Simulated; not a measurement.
## Where the states of LiBr lie

```yaml
crystal:
  lattice:
    - [4.19198, 0.00000, 0.00000]
    - [-2.09599, 3.63036, 0.00000]
    - [0.00000, 0.00000, 6.74397]
  atoms:
    - { symbol: Li, position: [0.33333, 0.66667, 0.99825] }
    - { symbol: Li, position: [0.66667, 0.33333, 0.49825] }
    - { symbol: Br, position: [0.33333, 0.66667, 0.37775] }
    - { symbol: Br, position: [0.66667, 0.33333, 0.87775] }
```

The structure comes from a relaxation in the same program, started in the wurtzite type, and has space group P6_3mc. Whether it is a known phase or the ground state wasn't checked.

These are results of an electronic-structure code, DFT, PBE, all-electron LAPW, scalar-relativistic, not measurements.

Settings: a Γ-centred 10×10×5 k mesh, Fermi–Dirac smearing of 0.05 eV, basis error target 0.5 meV/atom, no spin polarisation.

States per eV and cell, averaged over 0.6 eV, from -2.3 to 5.9 eV, with energies (bin centres) from the valence-band top; empty bins are left out. The partial columns, the largest 3 alone, are projections on Löwdin-orthogonalised atomic shells (those that the program's projection atoms carry: the occupied ones and, for some elements, an empty d or f shell; other empty shells have no column), summed over atoms of an element. Weights on diffuse s and p shells depend on that basis and aren't pure angular character.

| E (eV) | total | Br 4p | Li 2s | Br 4s |
| --- | --- | --- | --- | --- |
| -2.1 | 0.95 | 0.86 | 0.08 | 0.00 |
| -1.5 | 5.59 | 5.10 | 0.42 | 0.03 |
| -0.9 | 6.79 | 6.55 | 0.14 | 0.02 |
| -0.3 | 6.67 | 6.58 | 0.02 | 0.00 |
| 5.1 | 0.07 | 0.00 | 0.05 | 0.02 |
| 5.7 | 0.33 | 0.02 | 0.22 | 0.06 |

Which of the resolved shells contributes most in the top eV of the valence band?

Br 4p, with 98 % of all states there; Li 2s follows with 1 %.

Cost: the run behind this (4 atoms in its input) took 69 s on one thread (processor not recorded). The program was a development build.
